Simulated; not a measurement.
## What a trial cell of Sn₂Ge relaxes into

Computed with an electronic-structure code, DFT PBE, scalar-relativistic, plane waves, PAW. Cutoff 420 eV, Gaussian smearing, Γ-centred meshes. Cell and atoms relax first on a coarse mesh, the cell is then made exact in the group found at 0.06 to 0.08 Å, and last on a converged mesh; the steps can't lower the symmetry of their start. No spin polarisation.

This trial cell of Sn₂Ge was written down by chemical analogy (I4_1/amd, No. 141). Its size is a guess.

```xyz
6
Lattice="-2.8500 2.8500 4.6000 2.8500 -2.8500 4.6000 2.8500 2.8500 -4.6000" Properties=species:S:1:pos:R:3 pbc="T T T"
Sn    2.8500    0.0000    3.8336
Sn    2.8500    0.0000    0.7664
Sn    0.0000    0.0000    6.1336
Sn    0.0000    0.0000    3.0664
Ge    0.0000    0.0000    0.0000
Ge    0.0000    2.8500    2.3000
```

Formation energies are uncorrected and refer to the elements' standard structures at the same level. The references include grey tin.

Task: Which structure results?

Result: The symmetry stays I4_1/amd (No. 141). The volume per atom grows by 1.5 %, from 24.9 to 25.3 Å³. The shortest distance goes from 2.95 Å (Sn–Ge and Sn–Sn) to 2.89 Å (Sn–Ge). Conventional cell: a = 5.646 Å, c = 9.521 Å. Sn has 3 Ge at 2.89–2.99 Å and 2 Sn at 3.06 Å; around Ge lie 6 Sn at 2.89–2.99 Å.

```cif
data_structure
_symmetry_space_group_name_H-M 'P 1'
_symmetry_Int_Tables_number 1
_cell_length_a 6.2129
_cell_length_b 6.2129
_cell_length_c 6.2129
_cell_angle_alpha 125.949
_cell_angle_beta 125.949
_cell_angle_gamma 79.971
_cell_volume 151.75
loop_
_atom_site_label
_atom_site_type_symbol
_atom_site_fract_x
_atom_site_fract_y
_atom_site_fract_z
_atom_site_occupancy
Sn1 Sn 0.43634 0.93634 0.50000 1
Sn2 Sn 0.06366 0.56366 0.50000 1
Sn3 Sn 0.68634 0.68634 0.00000 1
Sn4 Sn 0.31366 0.31366 0.00000 1
Ge1 Ge 0.00000 0.00000 0.00000 1
Ge2 Ge 0.75000 0.25000 0.50000 1
```

Task: How does it come out in energy, and is it a metal?

Result:

- Energy over the elements: +0.11 eV/atom
- Gap on the 8×8×8 mesh of the 6-atom cell: 0 eV (a metal)

The separate elements lie lower, so it is unstable against them.

The last run used Gaussian smearing of 0.10 eV. A structure relaxed within its symmetry needn't be a true minimum. Another cell of the same search, in P-3m1, lies 76 meV/atom lower, so this cell isn't the stable form at this level.

Cost: 3 of the runs behind this (PBE cell relaxation; inputs of 6 atoms) took 32 s to 3.6 min of wall time each, on one thread of Intel Xeon at 2.7 GHz. Launch command: `dft run input.yaml --threads 1 --pin off --max-ram 2560MiB --backend cpu --events-out ev --progress --plain --runs-dir out`. The hosts were shared, and the program was a development build.
